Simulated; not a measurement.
# EuF2 (fluorite): exact exchange against the cheap answer (a further series)

An exercise on one series of results from a longer session: the logs are not shown, and one member is left open.

Program: an electronic-structure code. Level of theory: DFT at several levels, plane waves, PAW. These are calculated values, not measurements.

2 further runs of the same task are left out: 1 that didn't finish, 1 set aside as unsound or not needed.

### The system as given

The structure is cubic, space group Fm-3m (No. 225). Conventional cell: a = 5.796 Å, b = 5.796 Å, c = 5.796 Å, α = 90.00°, β = 90.00°, γ = 90.00°. Eu (site symmetry m-3m) has 8 F at 2.51 Å as nearest neighbours. Around F (site symmetry -43m) lie 4 Eu at 2.51 Å.

As a file:

```
CELL_PARAMETERS angstrom
0.00000 2.89800 2.89800
2.89800 0.00000 2.89800
2.89800 2.89800 0.00000
ATOMIC_POSITIONS crystal
Eu 0.00000 0.00000 0.00000
F 0.25000 0.25000 0.25000
F 0.75000 0.75000 0.75000
```

An earlier run on this cell at PBE+U (U_eff = 6 eV on Eu 4f) gave 4.24 GPa at 16.226 Å³/atom (8×8×8 mesh), gap on the mesh 2.52 eV, moments in the atoms' spheres Eu 6.77 μB. The cell is compressed at this level.

The cell stays fixed from here on.

Levels to run, all on a 4×4×4 mesh: r²SCAN0; PBE0 form (fraction 0.15); HSE06 form (screening 0.3 Å⁻¹). Hardware: 4 threads of Intel Xeon Platinum 8259CL at 2.50GHz (Skylake/Cascade Lake), shared host.

An earlier series ran PBE with U = 6 eV on Eu 4f on this mesh: volume 16.226 Å³/atom, pressure 4.23 GPa, gap on the mesh 2.52 eV, moments in the atoms' spheres Eu 6.77 μB.

Set-up of the first run:

input.yaml

```yaml
crystal:
  lattice:
    - [0.0, 2.897999016, 2.897999016]
    - [2.897999016, 0.0, 2.897999016]
    - [2.897999016, 2.897999016, 0.0]
  atoms:
    - { symbol: Eu, position: [0.0, 0.0, 0.0], spin: 7.44 }
    - { symbol: F, position: [0.25, 0.25, 0.25] }
    - { symbol: F, position: [0.75, 0.75, 0.75] }
basis:
  ecutwfc: 500
  ecutrho_ratio: 4
kpoints:
  mp_grid: { grid: [4, 4, 4] }
hamiltonian:
  xc: r2scan0
scf:
  occupations: { method: gaussian, width: 0.05 }
  n_extra_bands: 14
output:
  forces: true
  stress: true
  eigenvalues: true
  populations: true
  hubbard: { sites: [{ species: Eu, l: f }] }
  dos: { projected: true, de: 0.02 }
magnetization:
  spin_polarized: true
checkpoint:
  read: start.run
  write: ck
  compress: false
  write_wavefunctions: false
  write_every: 100000
```

start.run holds the state of a PBE+U run on this cell.

Launch:

```bash
dft run input.yaml --threads 4 --pin off --max-ram 6144MiB --backend cpu --events-out ev --progress --plain --runs-dir out
```

Among the steps run: r²SCAN0; PBE0 form (fraction 0.15); HSE06 form (screening 0.3 Å⁻¹).

One table of the session follows, with a row left open; its other results are not shown here.

| level | gap on the mesh (eV) | pressure (GPa) | largest spin moment (μB) |
| --- | --- | --- | --- |
| PBE with U = 6 eV on Eu 4f (earlier series) | 2.52 | 4.2 | 6.77 |
| r²SCAN0 | 3.37 | 0.6 | 6.83 |
| PBE0 form (fraction 0.15) | 1.77 | 2.7 | 6.78 |
| HSE06 form (screening 0.3 Å⁻¹) | ? | ? | ? |

**Question.** Estimate the row for HSE06 form (screening 0.3 Å⁻¹).

As computed: gap on the mesh (eV): 2.16; pressure (GPa): 2.4; largest spin moment (μB): 6.81. In the column «gap on the mesh (eV)» it lies between PBE0 form (fraction 0.15) (1.77) and PBE with U = 6 eV on Eu 4f (earlier series) (2.52).

To keep in mind: Gaps are over this coarse mesh alone, and total energies of different levels can't be compared. The program warned that the SCF threshold is loose for the stress of this hybrid run. Warnings in the runs' records: stability check not made, stress exchange threshold loose, stress scf threshold loose.

Cost: 5 timed runs behind this (inputs of 3 atoms) took 1.1 to 21 s of wall time each (median 15 s), on 4 threads of Intel Xeon Platinum 8259CL (Skylake/Cascade Lake). Of these: r2SCAN0 single point, 21 s. The machines were shared, and the program was a development build.
